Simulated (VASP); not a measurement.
# CF₄: relaxation of the atoms, by dispersion

CF₄, molecule in box, 5 atoms in the cell.

| Dispersion | Ionic steps | SCF steps in all |
|---|---|---|
| none | 3 | 63 |
| TS | 3 | 63 |
| TS by libMBD | 3 | 63 |
| TS by libMBD, surface set | 3 | 63 |

## Input of the first row

INCAR:
```
SYSTEM = CF4
PREC = Accurate ; ENCUT = 600
EDIFF = 1E-7 ; ISMEAR = 0
SIGMA = 0.02 ; LREAL = .FALSE.
LASPH = .TRUE. ; ALGO = Normal
NELM = 100 ; ISIF = 2
LWAVE = .FALSE. ; LCHARG = .FALSE.
IBRION = 2 ; NSW = 50
EDIFFG = -0.01
```

KPOINTS:
```
k-points
0
Gamma
  1 1 1
```

POSCAR:
```
CF4
1.0
   12.0000000000      0.0000000000      0.0000000000
    0.0000000000     11.0000000000      0.0000000000
    0.0000000000      0.0000000000     11.0000000000
F C
4 1
Direct
    0.4174333300      0.4852545500      0.5919863600
    0.5847333300      0.4373818200      0.5402227300
    0.4496083300      0.4115000000      0.4141954500
    0.5046583300      0.5923181800      0.4586954500
    0.4891083300      0.4816181800      0.5012772700
```

Commands:
```
cat potpaw_PBE.64/F/POTCAR potpaw_PBE.64/C/POTCAR > POTCAR
mpirun -np 1 vasp_std > vasp.out
```

Changes of the last row against the first:
```
+ IVDW = 14
+ LIBMBD_METHOD = ts
+ LIBMBD_VDW_PARAMS_KIND = tssurf
```

VASP 6.6.1 took 239 s on 1 core (Intel Xeon 6975P-C (Granite Rapids)), a shared host.
